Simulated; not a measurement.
## LDA, PBE, PBEsol and r²SCAN on PtS

```
CELL_PARAMETERS angstrom
0.00000 2.70742 2.70742
2.70742 0.00000 2.70742
2.70742 2.70742 0.00000
ATOMIC_POSITIONS crystal
Pt 0.00000 0.00000 0.00000
S 0.25000 0.25000 0.25000
```

Atom numbers follow the list: Pt1, S2.

The structure comes from a relaxation in the same program, started in the zincblende type, and has space group F-43m. Whether it is a known phase or the ground state wasn't checked.

No spin–orbit coupling, which matters for the heavy atoms here.

One fixed cell is solved with several functionals by full-potential LAPW, scalar-relativistically. A positive pressure means that the functional wants a larger cell.

Sampling and basis: a Γ-centred 12×12×12 k mesh, Fermi–Dirac smearing of 0.03 eV, basis error target 0.5 meV/atom, no spin polarisation.

| setting | P (GPa) | lowest level at Γ above −25 eV, from the valence-band top or, without a gap, the Fermi level (eV) |
| --- | --- | --- |
| PBE | 0.08 | -15.12 |
| LDA | -7.65 | -15.05 |
| PBEsol | -5.06 | -15.10 |
| r²SCAN | -2.84 | -15.82 |

Run times: 4 timed runs behind this (inputs of 2 atoms) took 35 to 62 s of wall time each, on one thread (processor not recorded). The program was a development build.
